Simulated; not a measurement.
Theory: DFT PBE, scalar-relativistic, plane waves, PAW. Cutoff 420 eV, Γ-centred 12×12×2 mesh (8-atom cell), Gaussian smearing of 0.02 eV, no spin polarisation.

The zero of energy is the elements' standard structures at the same level; no fitted shifts are applied.

Question: Suggest a trial structure for a trigonal semiconductor made of Be, Se and Zn, with a gap near 1.6 eV, a formation energy near −0.69 eV/atom and about 22 Å³ per atom, in a cell of 8 atoms. Its symmetry should be P3m1 (No. 156).

Answer: BeZn3Se4, space group P3m1 (No. 156). Be is surrounded by 4 Se at 2.24–2.38 Å; around Zn on its first site lie 4 Se at 2.45–2.47 Å; Zn on its second site is surrounded by 4 Se at 2.45–2.47 Å; around Se on its first site lie 1 Be at 2.24 Å and 3 Zn at 2.45 Å; 4 more sites not described.

```
Be Zn Se
1.0
     3.94874    0.00000    0.00000
    -1.97437    3.41971    0.00000
     0.00000    0.00000   13.03797
Be Zn Se
1 3 4
Cartesian
  0.0000 2.2798 0.0158
  0.0000 2.2798 6.5301
  1.9744 1.1399 3.1624
  1.9744 1.1399 9.9052
  0.0000 2.2798 2.2606
  0.0000 2.2798 9.0014
  1.9744 1.1399 5.6317
  1.9744 1.1399 12.3852
```

The volume per atom is 22.01 Å³ and the density is 4.91 g/cm³. The formation energy is −0.694 eV/atom. The gap on the 12×12×2 mesh of the 8-atom cell is 1.59 eV.

The cell was found from a structure generator's guess, not taken from experiment. Other answers may fit too; this one was computed.

Kohn–Sham gaps at this level usually fall short of measured ones. The reference form of Se is held partly by dispersion forces, which this level lacks. Symmetry constrained the relaxation, so the result can be a saddle point. Another cell of BeZn3Se4 relaxed alike, in I-42m, lies 29 meV/atom lower, so this cell isn't the stable form at this level.

Wall-clock times with 8 atoms in the input, where recorded: PBE single point, 24 s; PBE cell relaxation (3 runs), 2.3 to 4.7 min each. They ran on one thread of AMD EPYC (Zen 3). Launch command: `dft run input.yaml --threads 1 --pin off --max-ram 2560MiB --backend cpu --events-out ev --progress --plain --runs-dir out`. This isn't a like-for-like benchmark. The hosts were shared with other jobs. The program was a development build.
